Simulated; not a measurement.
## Ga started in the widest void in zincblende GaN, 65 atoms, charge +3

All numbers come from an electronic-structure code (PAW, plane waves, no spin–orbit coupling) at the single k point (¼, ¼, ¼) without its symmetry partners. The atoms were relaxed with PBEsol in a fixed cell; other functionals are single points on those atoms unless said otherwise. The valence top and gap of the host come from its small cell on a dense mesh, with the band extrema sought between the mesh points, lined up by the mean potential, PBEsol gap 1.70 eV, HSE06 gap 3.00 eV. The charge correction uses an assumed dielectric constant of 9.7.

Cell: a = 8.996 Å, b = 8.996 Å, c = 8.996 Å, α = 90.00°, β = 90.00°, γ = 90.00°.

Nearest atoms after relaxation, from the placed atom (for vacancies from the middle of the vacant sites): N at 2.15 Å, N at 2.15 Å, N at 2.15 Å, N at 2.19 Å, N at 2.19 Å, N at 2.19 Å, Ga at 2.27 Å, Ga at 2.28 Å.

Chemical potentials μ are those of reference phases of the elements at zero temperature by the same functional (the usual solids, diamond for C, grey Sn, and the molecules H2, N2, O2, F2, Cl2, Br2 and S8).

```
functional  E(defect) − E(host) − Σ nμ + q·E_VBM (eV)  monopole (eV)  alignment (eV)  formation energy at E_F = VBM (eV)  moment (μB)              wall time, shared host
    PBEsol                                       1.49           2.11            0.49                                4.09  0 (no spin)  5.6 s on NVIDIA GB300 (relaxation)
     HSE06                                      -0.13           2.11            0.54                                2.52  0 (no spin)                22 s on NVIDIA GB300
```

Problem. How does the monopole term follow by hand for this cubic cell?

Solution. q²·α·e²/(4πε₀)/(2εL) with the Madelung constant α = 2.837 and e²/4πε₀ = 14.40 eV·Å: 9 × 2.837 × 14.40 / (2 × 9.7 × 8.996) = 2.11 eV.

HSE06 one-electron levels near the gap (the ten most localised at most), from the host's valence top, not corrected for the charge's images:

| level (eV) | spin | filling | atoms sharing it | element of the atom with most weight |
| --- | --- | --- | --- | --- |
| -0.08 | both | 2.00 | 39.8 | spread |
| -0.08 | both | 2.00 | 39.8 | spread |

All elements are taken at their own reference at once; growth conditions shift these energies, within the limits that competing phases set.

One k point and a cell of this size can leave errors of several tenths of an eV in such numbers.
